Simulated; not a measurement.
## Structure search: one Sn4As3 candidate

Method: DFT PBE, scalar-relativistic, plane waves, PAW. Cutoff 420 eV, Gaussian smearing, Γ-centred meshes. Cell and atoms relax first on a coarse mesh and then on a finer one. In between, the cell is made exact in the group found at 0.06 Å. In metals the finer mesh still leaves noise of several meV/atom or more. The steps can't lower the symmetry of their start. No spin polarisation.

The guess for Sn4As3 was made by a generator: random cell by space group and Wyckoff sites (I4, No. 79). Lengths were set from tabulated atomic sizes, so they are only a guess.

```
Sn As
1.0
    -3.76888    3.76888    3.94141
     3.76888   -3.76888    3.94141
     3.76888    3.76888   -3.94141
Sn As
4 3
Cartesian
  1.7466 1.4648 4.8083
  2.0223 2.3041 0.8669
  -1.4648 1.7466 4.8083
  5.2336 2.0223 0.8669
  0.0000 0.0000 6.2997
  0.0000 0.0000 0.8576
  0.0000 0.0000 3.4912
```

Energies over the elements count from the elements' standard structures at the same level, with no fitted energy shifts. The references include grey tin.

Task: Which structure results?

Result: The symmetry goes from I4 (No. 79) to I4/m (No. 87). The volume per atom shrinks by 5.5 %, from 32.0 to 30.2 Å³. The shortest distance goes from 2.44 Å (As–As) to 2.69 Å (As–As). The energy falls by about 0.26 eV/atom (the start's value is from the coarse mesh). The end is written in a standard setting, so origin, axes and order of atoms can differ from the start's. Conventional cell: a = 7.004 Å, c = 8.631 Å. Around Sn lie 3 As at 2.90–2.92 Å, 1 Sn at 3.08 Å and 2 Sn at 3.40 Å; As on a site of symmetry 4 has 1 As at 2.69 Å, 4 Sn at 2.90 Å and 1 As at 3.24 Å; As on a site of symmetry 4/m is surrounded by 2 As at 2.69 Å and 4 Sn at 2.92 Å.

Space group I4/m (No. 87). a = 7.004 Å, b = 7.004 Å, c = 8.631 Å, α = 90.00°, β = 90.00°, γ = 90.00°
| atom | site | symmetry | x | y | z |
| --- | --- | --- | --- | --- | --- |
| Sn | 8h | m.. | 0.3193 | 0.1248 | 0.5000 |
| As | 4e | 4.. | 0.0000 | 0.0000 | 0.6880 |
| As | 2a | 4/m.. | 0.0000 | 0.0000 | 0.0000 |

Task: How does it come out in energy, and is it a metal?

Result:

- Formation energy: +0.20 eV/atom
- Gap on the 8×8×8 mesh of the 7-atom cell: 0 eV (a metal)

A positive value: parting into the elements would lower its energy.

The last run used Gaussian smearing of 0.10 eV. An odd number of electrons in the primitive cell allows no gap without spin; a larger cell or a magnetic state could open one. The cell is a metal run without spin; a magnetic state may lie lower. The reference form of As is held partly by dispersion forces, which this level lacks. A structure relaxed within its symmetry needn't be a true minimum.

Wall times with 7 atoms in the input, where recorded: PBE single point, 4.5 s; PBE cell relaxation (2 runs), 57 to 85 s each. They ran on 4 threads of Arm Neoverse V1. Launch command: `dft run input.yaml --threads 4 --pin off --max-ram 8192MiB --backend cpu --events-out ev --progress --plain --runs-dir out`. This isn't a like-for-like benchmark. The hosts were shared with other jobs. The program was a development build.
